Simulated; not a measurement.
Free-standing sheet of LaTeCl, relaxed with PBE+D3(BJ):

```yaml
crystal:
  lattice:
    - [4.26823, 0.00000, 0.00000]
    - [-2.13411, 3.69639, 0.00000]
    - [0.00000, 0.00000, 32.00000]
  periodic: [true, true, false]
  atoms:
    - { symbol: La, position: [0.00000, 0.00000, 0.49876] }
    - { symbol: Te, position: [0.33333, 0.66667, 0.55774] }
    - { symbol: Cl, position: [0.33333, 0.66667, 0.44350] }
```

All runs: unnamed code, plane waves and PAW. First level: PBE+D3(BJ), scalar-relativistic. Plane waves to 420 eV, a k mesh through Γ of 9×9×1 on the computed 3-atom cell and Gaussian smearing (0.02 eV); no spin polarisation. No periodic images along c.

```json
{
  "Band gap on the sampled k points": "1.68 eV",
  "Least direct gap": "1.81 eV",
  "Ionisation potential from the Kohn-Sham band edge": "6.37 eV (top face), 5.57 eV (bottom face)",
  "Electron affinity from the Kohn-Sham band edge": "4.69 eV (top face), 3.89 eV (bottom face)"
}
```

Q: What does r2SCAN give at the same atoms (9×9×1 mesh, 500 eV)?

A: Band gap on the sampled k points 1.94 eV; least direct gap 2.07 eV; ionisation potential from the Kohn-Sham band edge 6.72 eV (top face), 5.74 eV (bottom face); electron affinity from the Kohn-Sham band edge 4.78 eV (top face), 3.80 eV (bottom face).

Spin-orbit coupling is left out, which matters for the bands of heavy elements. Empty f levels come out too low without a Hubbard U and can form the conduction band's edge or flat bands above it. The sheet is a generated trial structure of the 1H type, which may not exist. An odd k mesh misses the midpoints of the zone's edges, so a slab's gap and band edges read on it can be off.

Wall times with 3 atoms in the input: PBE+D3(BJ) cell relaxation, 16 s; r2SCAN single point, 28 s. They ran on 2 threads of Intel Xeon Platinum 8375C (Ice Lake). Launch command: `dft run input.yaml --threads 2 --pin off --max-ram 4096MiB --backend cpu --events-out ev --progress --plain --runs-dir out`. The times give a sense of scale, and aren't a controlled comparison. The hosts were shared, and the program was a development build.
